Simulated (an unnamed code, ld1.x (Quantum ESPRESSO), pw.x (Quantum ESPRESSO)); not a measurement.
## Equation-of-state test of one PAW potential (Ir (Z = 77))

```
Element                 : Ir
Generator               : ld1.x (Quantum ESPRESSO) 7.5
Type                    : PAW
Functional              : LDA (PW92)
Relativity              : scalar-relativistic
Frozen core             : [Kr] 4d10 4f14
Valence charge          : 17
Reference configuration : 5s2 5p6 5d8 6s1 6p0
Partial waves           : 5s (bound): rcut 1.25, rcutus 1.50 bohr; 6s (bound): rcut 1.25, rcutus 1.50 bohr; 5p (bound): rcut 1.85, rcutus 2.05 bohr; 6p (bound, empty): rcut 1.85, rcutus 2.05 bohr; 5d (bound): rcut 1.55, rcutus 1.95 bohr; 5d channel at 0.4 Ry: rcut 1.55, rcutus 1.95 bohr
Local potential         : all-electron potential smoothed inside 1.80 bohr (lloc = -2)
Core correction         : Bessel-smoothed model core, default radius (core density twice the valence density)
Augmentation charge     : BG, radius 1.35 bohr
```

Crystal test: sc Ir in pw.x 7.5, no spin, 13³ k-points, Fermi–Dirac smearing 0.01 Ry, cutoffs 60/480 Ry. The lattice is a test structure that the element need not adopt, and mesh and smearing are coarse.

pw.x input:

```
&control
  calculation='scf', prefix='x', pseudo_dir='./', outdir='./tmp', tstress=.true., disk_io='none'
/
&system
  ibrav=0, nat=1, ntyp=1, ecutwfc=60, ecutrho=480, nbnd=17,
  occupations='smearing', smearing='fd', degauss=0.01
/
&electrons
  conv_thr=1e-09, mixing_beta=0.4, electron_maxstep=70
/
ATOMIC_SPECIES
Ir 1.0 Ir.UPF
CELL_PARAMETERS angstrom
  2.52277849 0.00000000 0.00000000
  0.00000000 2.52277849 0.00000000
  0.00000000 0.00000000 2.52277849
ATOMIC_POSITIONS crystal
Ir 0.0000 0.0000 0.0000
K_POINTS automatic
13 13 13 0 0 0
```

```bash
pw.x < Ir.scf.in > Ir.scf.out
```

Problem. How does the run end?

Solution. Failed: no self-consistency to 1e-9 Ry within 70 iterations. Atomic configuration tests: test run stopped at test 1 of 9 (negative rho). The log shows:

```
     total energy              =    -854.13808894 Ry
     estimated scf accuracy    <       0.69702078 Ry
     iteration #  2     ecut=    60.00 Ry     beta= 0.40
     negative rho (up, down):  3.378E+01 0.000E+00
     total energy              =    -799.01722489 Ry
     estimated scf accuracy    <     118.35250156 Ry
     iteration #  3     ecut=    60.00 Ry     beta= 0.40
     negative rho (up, down):  2.666E+02 0.000E+00
     total energy              =    4497.72492677 Ry
     estimated scf accuracy    <    6762.33412729 Ry
     iteration #  4     ecut=    60.00 Ry     beta= 0.40
     negative rho (up, down):  1.322E+02 0.000E+00
     total energy              =    2135.72453500 Ry
     estimated scf accuracy    <    7020.20988849 Ry
     [... 62 iterations left out ...]
     iteration # 67     ecut=    60.00 Ry     beta= 0.40
     negative rho (up, down):  1.651E+02 0.000E+00
     total energy              =    1036.28977211 Ry
     estimated scf accuracy    <    5941.84211264 Ry
     iteration # 68     ecut=    60.00 Ry     beta= 0.40
     negative rho (up, down):  1.963E+02 0.000E+00
     total energy              =    4309.44023374 Ry
     estimated scf accuracy    <    8430.17815480 Ry
     iteration # 69     ecut=    60.00 Ry     beta= 0.40
     c_bands:  2 eigenvalues not converged
     c_bands:  1 eigenvalues not converged
     c_bands:  2 eigenvalues not converged
     c_bands:  2 eigenvalues not converged
     [... 7 repeated lines left out ...]
     negative rho (up, down):  1.720E+02 0.000E+00
     total energy              =    1969.92963327 Ry
     estimated scf accuracy    <   13283.74380727 Ry
     iteration # 70     ecut=    60.00 Ry     beta= 0.40
     negative rho (up, down):  1.972E+02 0.000E+00
     total energy              =    4366.31085716 Ry
     estimated scf accuracy    <   14591.36741737 Ry
     convergence NOT achieved after  70 iterations: stopping
     Message from routine punch:
     Nothing written, as per user request (disk_io='none')
```
